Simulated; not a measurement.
# Two states of LiV$_{2}$O$_{4}$

```
Li V O
1.0
     0.00000    4.11530    4.11530
     4.11530    0.00000    4.11530
     4.11530    4.11530    0.00000
Li V O
2 4 8
Direct
  0.00000 0.00000 0.00000
  0.25000 0.25000 0.25000
  0.62500 0.62500 0.62500
  0.12500 0.62500 0.62500
  0.62500 0.62500 0.12500
  0.62500 0.12500 0.62500
  0.38760 0.38760 0.38760
  0.41280 0.86240 0.86240
  0.38760 0.38760 0.83720
  0.86240 0.41280 0.86240
  0.83720 0.38760 0.38760
  0.86240 0.86240 0.86240
  0.38760 0.83720 0.38760
  0.86240 0.86240 0.41280
```

Level: PBE, with U_eff = 2.63 eV on V d (all-electron-ortho-atomic projectors); 420 eV; 5×5×5 Γ-centred mesh; fermi-dirac occupations (width 0.0108 eV); the program, fixed geometry.

State A: V3 up, V4 up, V5 up, V6 down (collinear spin). State B: V3 up, V4 up, V5 up, V6 up (collinear spin).

Q: Compare the two self-consistent states.

A: State B is lower by 5.6 meV an atom at zero smearing.

| state | free energy (meV/atom) | largest moment in a small sphere (μB) | net moment (μB/cell) | gap on mesh (eV) | pressure (GPa) | largest force (eV/Å) |
| --- | --- | --- | --- | --- | --- | --- |
| A | 5.6 | 1.27 | 4.00 | 0.07 | 10.3 | 0.92 |
| B | 0.0 | 1.21 | 6.00 | 0.17 | 9.9 | 0.97 |

Origin: a known structure type with other elements, at an estimated volume, so it need not be a known compound. Caveats: the state breaks the symmetry of the cell; an odd or shifted mesh can miss the band edges, so this level's true gap may be smaller; atoms or cell far from equilibrium.

Of two timed runs behind this (inputs of 14 atoms), the shorter needed 4.1 min of wall time and the longer 6.3 min, on 2 threads (processor not recorded). Launch command: `dft run input.yaml --threads 2 --pin off --max-ram 5120MiB --backend cpu --events-out ev --progress --plain --runs-dir out`. The program was a development build.
